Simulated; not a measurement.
CGeHH as a chair-type functionalised monolayer at its r2SCAN geometry, run in a PAW code at 4 levels of theory. The calculation is non-magnetic, and the structure need not be a phase that has been made.

The LDA input:
```yaml
crystal:
  lattice:
    - [3.2360313186, 0.0, 0.0]
    - [-1.6180156593, 2.8024853294, 0.0]
    - [0.0, 0.0, 30.137066664]
  atoms:
    - { symbol: C, position: [0.3333333333, 0.6666666667, 0.3417599903] }
    - { symbol: Ge, position: [0.6666666667, 0.3333333333, 0.321593811] }
    - { symbol: H, position: [0.3333333333, 0.6666666667, 0.3781249635] }
    - { symbol: H, position: [0.6666666667, 0.3333333333, 0.270712645] }
  periodic: [true, true, false]
kpoints:
  mp_grid: { grid: [12, 12, 1] }
  band_path:
    path: [[0.0, 0.0, 0.0], [0.5, 0.0, 0.0], [0.3333333333, 0.3333333333, 0.0]]
    npoints: 1
hamiltonian:
  xc: lda
scf:
  occupations: { method: fixed }
  n_extra_bands: 5
output:
  forces: true
  stress: true
  eigenvalues: true
```

Main results, then, where recorded, the levels near the gap in eV from the Fermi energy (columns number the bands from 0), one row a point of the path (Γ, M, K):
```
Crystal: 4 atoms, lattice volume = 273.311 Å³
Symmetry: 6 space group operations
Space group: P3m1 (ITA 156)
```
```
Basis set: ecut = 420 eV, 5453 PW (Γ)
k-points: 19 of 144 (time reversal used)
SCF 1 converged in 8 iterations: F = -4489.293021 eV  dr2 = 5.19e-8
Free energy (F): -4489.293021 eV
Fermi energy:    -5.081235 eV
--- Forces (eV/Å), atoms counted from 1 ---
  atom   1  C       0.00000      0.00000    -0.40631
  atom   2  Ge      0.00000      0.00000      0.25744
  atom   3  H       0.00000      0.00000      0.26303
  atom   4  H       0.00000      0.00000    -0.11457
--- 2D stress c σ (N/m, compression-positive) ---
       -1.483576       0.000000       0.000000
        0.000000      -1.483576       0.000000
        0.000000       0.000000       0.000000
  P = ½ c Tr σ = -1.4836 N/m
```
```tsv
band_6	band_7	band_8	band_9	band_10	band_11	band_12
-7.479	-2.459	0.000	0.000	3.443	4.363	4.770
-8.161	-4.726	-2.538	-1.879	3.898	5.285	6.587
-8.060	-4.572	-4.117	-2.521	5.145	6.651	6.852
```

The LDA gap is direct at Γ: 3.44 eV.

Q: Another run on the same cell gave
```
Basis set: ecut = 420 eV, 5453 PW (Γ)
k-points: 19 of 144 (time reversal used)
SCF 1 converged in 9 iterations: F = -4577.227168 eV  dr2 = 3.16e-8
Free energy (F): -4577.227168 eV
Fermi energy:    -4.871231 eV
--- Forces (eV/Å), atoms counted from 1 ---
  atom   1  C       0.00000      0.00000      0.01378
  atom   2  Ge      0.00000      0.00000      0.02270
  atom   3  H       0.00000      0.00000      0.19521
  atom   4  H       0.00000      0.00000    -0.23166
--- 2D stress c σ (N/m, compression-positive) ---
        1.419363       0.000000       0.000000
        0.000000       1.419363       0.000000
        0.000000       0.000000       0.000000
  P = ½ c Tr σ = 1.4194 N/m
```
```tsv
band_12	band_13	band_14	band_15	band_16	band_17	band_18	band_19	band_20	band_21	band_22	band_23	band_24	band_25
-7.544	-7.544	-2.590	-2.590	-0.051	-0.051	0.000	0.000	3.327	3.327	4.266	4.266	4.608	4.608
-8.146	-8.146	-4.813	-4.813	-2.657	-2.657	-1.892	-1.892	3.984	3.984	5.417	5.417	6.663	6.663
-8.023	-8.022	-4.593	-4.512	-4.246	-4.217	-2.630	-2.628	5.325	5.346	6.704	6.705	6.924	6.939
```
Which level of theory and mesh gave it?

A: It is PBE+SOC, on 12×12×1; the blocks that differ from the first input, but for the band path:
```yaml
hamiltonian:
  xc: pbe
scf:
  occupations: { method: fixed }
  n_extra_bands: 10
magnetization:
  noncollinear: true
  spin_orbit: true
```
With PBE+SOC the gap is 3.33 eV and direct, at Γ. With the atoms held, the mean in-plane stress is +1.42 N/m (compression positive).

Q: In the first input these blocks are replaced (the band path and keys that only write files left aside):
```yaml
kpoints:
  mp_grid: { grid: [6, 6, 1] }
hamiltonian:
  xc: r2scanh
```
What comes out?

A:
```
Basis set: ecut = 500 eV, 6883 PW (Γ)
k-points: 7 of 36 (time reversal used)
SCF 1 stopped early in 4 iterations: F = -4586.011589 eV  dr2 = 2.59e-4
Exchange kernel: α = 0.1000, full range, Wigner–Seitz truncation, v(0) = 15364.1353 eV·Å³, q-mesh 6×6×1
SCF 2 converged in 6 iterations: F = -4585.587909 eV  dr2 = 6.04e-8
hybrid outer 1: dexx = +2.853e-4 eV, tail = 4.28e-7 eV
SCF 3 converged in 3 iterations: F = -4585.587909 eV  dr2 = 4.33e-10
hybrid outer 2: dexx = +2.330e-9 eV, tail = 1.04e-9 eV, Δε = 5.79e-4 eV, ΔF = 2.90e-4 eV/Å
Free energy (F): -4585.587909 eV
Fermi energy:    -5.406775 eV
--- Forces (eV/Å), atoms counted from 1 ---
  atom   1  C       0.00000      0.00000    -0.00370
  atom   2  Ge      0.00000      0.00000      0.03653
  atom   3  H       0.00000      0.00000    -0.06760
  atom   4  H       0.00000      0.00000      0.03489
--- 2D stress c σ (N/m, compression-positive) ---
       -0.357247       0.000000       0.000000
        0.000000      -0.357247       0.000000
        0.000000       0.000000       0.000000
  P = ½ c Tr σ = -0.3572 N/m
```
```tsv
band_6	band_7	band_8	band_9	band_10	band_11	band_12
-8.121	-2.828	0.000	0.000	4.448	5.065	5.492
-8.692	-5.187	-2.910	-2.027	4.972	6.539	7.834
-8.530	-4.854	-4.578	-2.883	6.374	7.920	8.095
```
r2SCANh gives a direct gap of 4.45 eV at Γ. The mean stress, -0.4 N/m, is small, and the program warns that its thresholds are loose for a hybrid's stress.

Q: In the first input these blocks are replaced (the band path and keys that only write files left aside):
```yaml
kpoints:
  mp_grid: { grid: [6, 6, 1] }
hamiltonian:
  xc: hse06
scf:
  occupations: { method: fixed }
  n_extra_bands: 10
magnetization:
  noncollinear: true
  spin_orbit: true
output:
  eigenvalues: true
```
What comes out?

A:
```
Basis set: ecut = 420 eV, 5453 PW (Γ)
k-points: 7 of 36 (time reversal used)
SCF 1 stopped early in 6 iterations: F = -4577.220675 eV  dr2 = 7.38e-5
Exchange kernel: α = 0.2500, screened, ω = 0.2079 Å⁻¹, Wigner–Seitz truncation, v(0) = 1044.8629 eV·Å³, q-mesh 6×6×1
SCF 2 stopped early in 6 iterations: F = -4577.499880 eV  dr2 = 2.26e-6
hybrid outer 1: dexx = +6.147e-3 eV, tail = 2.92e-5 eV
SCF 3 converged in 4 iterations: F = -4577.500006 eV  dr2 = 5.54e-8
hybrid outer 2: dexx = +1.665e-7 eV, tail = 1.36e-7 eV, Δε = 3.17e-3 eV
Free energy (F): -4577.500007 eV
Fermi energy:    -5.427199 eV
```
```tsv
band_12	band_13	band_14	band_15	band_16	band_17	band_18	band_19	band_20	band_21	band_22	band_23	band_24	band_25
-8.264	-8.264	-2.887	-2.887	-0.059	-0.059	0.000	0.000	4.126	4.126	4.996	4.996	5.444	5.444
-8.858	-8.858	-5.293	-5.293	-2.955	-2.955	-2.069	-2.069	4.964	4.964	6.471	6.471	7.646	7.646
-8.688	-8.685	-4.993	-4.909	-4.695	-4.664	-2.919	-2.916	6.309	6.329	7.846	7.847	7.986	7.998
```
The HSE06+SOC gap is direct at Γ: 4.13 eV.

Small level splittings and stresses of the hybrids carry the error of their coarser meshes.

Totals of different functionals, or with and without spin-orbit coupling, can't be compared.

Only the levels marked +SOC include spin-orbit coupling.

The meshes of the hybrids are coarse, so their gaps aren't converged to the digits shown.

For some runs the program warns that the potential is rough where the density is thin, which bears on empty states near the vacuum.

Run times: 7 timed runs behind this (inputs of 4 atoms) took 2.9 s to 3.2 min of wall time each (median 18 s), on 4 threads of Arm Neoverse V2. For example: LDA single point, 2.9 s; PBE band structure, 4.5 s; PBE relaxation, 13 s; r2SCAN relaxation, 21 s; r2SCANh single point, 74 s. Launch command: `dft run input.yaml --threads 4 --pin off --max-ram 5529MiB --backend cpu --events-out ev --progress --plain --runs-dir out`. The times give a sense of scale, and aren't a controlled comparison. The hosts were shared with other jobs. The program was a development build.
